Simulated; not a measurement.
Phonon dispersion of AlCr$_{3}$O$_{6}$

Theory: DFT PBE, scalar-relativistic, plane waves, PAW. Settings: 420 eV plane-wave cutoff, Γ-centred 6×6×6 mesh, Gaussian smearing of 0.02 eV. Collinear spin, site moments 0.0, 2.5, 2.4, 2.4, 0.0, 0.0, 0.0, 0.0, 0.0, 0.0 μB. Phonons by linear response, acoustic sum rule imposed.

Relaxed structure:
```
CELL_PARAMETERS angstrom
2.48776 1.43631 4.49947
-2.48776 1.43631 4.49947
0.00000 -2.87262 4.49947
ATOMIC_POSITIONS crystal
Al 0.35120 0.35120 0.35120
Cr 0.15057 0.15057 0.15057
Cr 0.84901 0.84901 0.84901
Cr 0.64889 0.64889 0.64889
O 0.24522 0.55282 0.95688
O 0.55282 0.95688 0.24522
O 0.95688 0.24522 0.55282
O 0.73482 0.44723 0.06336
O 0.44723 0.06336 0.73482
O 0.06336 0.73482 0.44723
```

It was reached by relaxing an invented guess, and it needn't be the stable form of this composition. Some empty bands missed the eigensolver's threshold. The q mesh is coarse, so values between its points are rough.

Force constants from linear response on a 2×2×2 q mesh.

Task: Is the structure dynamically stable on the q mesh?

Result: Yes, on this mesh: no mode is imaginary.

Task: Give the frequencies (cm⁻¹) at the zone-boundary points of high symmetry (interpolated where a point lies off the q mesh).

Result:
| point | q | frequencies |
| --- | --- | --- |
| T | -0.500 -0.500 -0.500 | 168 168 194 194 234 253 312 336 351 351 375 375 405 407 407 417 417 432 477 477 498 498 555 555 564 586 595 595 634 664 |
| H2 | -0.500 -0.235 -0.765 | 188 198 206 219 231 244 276 289 339 356 367 371 380 396 404 422 442 449 479 485 505 520 525 531 554 568 606 620 634 655 |
| H0 | -0.235 0.235 -0.500 | 188 198 206 219 231 244 276 289 339 356 367 371 380 396 404 422 442 449 479 485 505 520 525 531 554 568 606 620 634 655 |
| L | 0.000 0.000 -0.500 | 170 177 188 197 247 250 305 328 348 355 359 376 382 389 397 413 446 457 467 469 496 522 524 532 551 574 612 621 646 659 |
| S0 | 0.000 0.367 -0.367 | 180 193 209 213 235 246 281 295 338 354 362 372 383 398 399 421 442 455 475 485 496 520 525 531 552 569 612 616 636 655 |
| S2 | -0.367 0.000 -0.633 | 180 193 209 213 235 246 281 295 338 354 362 372 383 398 399 421 442 455 475 485 496 520 525 531 552 569 612 616 636 655 |
| F | -0.500 0.000 -0.500 | 167 183 219 235 241 267 274 281 302 342 355 371 392 398 420 430 437 454 473 491 500 523 530 537 550 578 606 609 628 652 |

The PBE phonon run behind this took 72 min of wall time on 4 threads of Intel Xeon at 2.7 GHz, with a peak memory of 3.8 GiB. Launch command: `dft run input.yaml --threads 4 --pin off --max-ram 8192MiB --backend cpu --events-out ev --progress --plain --runs-dir out`. The host was shared with other jobs. The program was a development build.
